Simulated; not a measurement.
A trial form of NaAg2

Level of theory: DFT PBE, scalar-relativistic, plane waves, PAW. Cutoff 420 eV, Gaussian smearing, Γ-centred meshes. Cell and atoms relax first on a coarse mesh, the cell is then made exact in the group found at 0.06 to 0.08 Å, and last on a converged mesh; the steps can't lower the symmetry of their start. No spin polarisation.

A trial structure of NaAg2 was built thus: random cell by space group and Wyckoff sites (P3m1, No. 156). Lengths were set from tabulated atomic sizes, so they are only a guess.

```
CELL_PARAMETERS angstrom
4.00525 0.00000 0.00000
-2.00262 3.46865 0.00000
0.00000 0.00000 4.20455
ATOMIC_POSITIONS crystal
Na 0.00000 0.00000 0.54699
Ag 0.66667 0.33333 0.20699
Ag 0.33333 0.66667 0.18497
```

The zero of energy is the elements' standard structures at the same level; no fitted shifts are applied.

Question: Which structure results?

Answer: The symmetry goes from P3m1 (No. 156) to P-3m1 (No. 164). The volume per atom grows by 2.8 %, from 19.5 to 20.0 Å³. The shortest distance goes from 2.31 Å (Ag–Ag) to 2.88 Å (Ag–Ag and Na–Na). The end is written in a standard setting, so origin, axes and order of atoms can differ from the start's. Conventional cell: a = 4.905 Å, c = 2.883 Å. Around Na lie 2 Na at 2.88 Å, 6 Ag at 3.02 Å and 6 Ag at 3.37 Å; Ag has 5 Ag at 2.88–2.93 Å, 3 Na at 3.02 Å, 3 Na at 3.37 Å and 3 Ag at 3.54 Å.

```
CELL_PARAMETERS angstrom
4.90512 0.00000 0.00000
-2.45256 4.24796 0.00000
0.00000 0.00000 2.88290
ATOMIC_POSITIONS crystal
Na 0.00000 0.00000 0.50000
Ag 0.66667 0.33333 0.86724
Ag 0.33333 0.66667 0.13276
```

Question: How does it come out in energy, and is it a metal?

Answer: The formation energy is −0.01 eV/atom and the gap on the 12×12×12 mesh of the 3-atom cell is 0 eV (a metal).

The formation energy is too near zero to say whether this cell lies below the elements.

The last run used Gaussian smearing of 0.10 eV. The k mesh leaves some 4 meV/atom of noise in the energy of each metallic cell. Symmetry constrained the relaxation, so the result can be a saddle point. Another cell of the same search, in Fd-3m, lies 99 meV/atom lower, so this cell isn't the stable form at this level.

Cost: 3 of the runs behind this (PBE cell relaxation; inputs of 3 to 6 atoms) took 56 s to 2.6 min of wall time each, on one thread of Arm Neoverse N1. Launch command: `dft run input.yaml --threads 1 --pin off --max-ram 2560MiB --backend cpu --events-out ev --progress --plain --runs-dir out`. The hosts were shared with other jobs. The program was a development build.
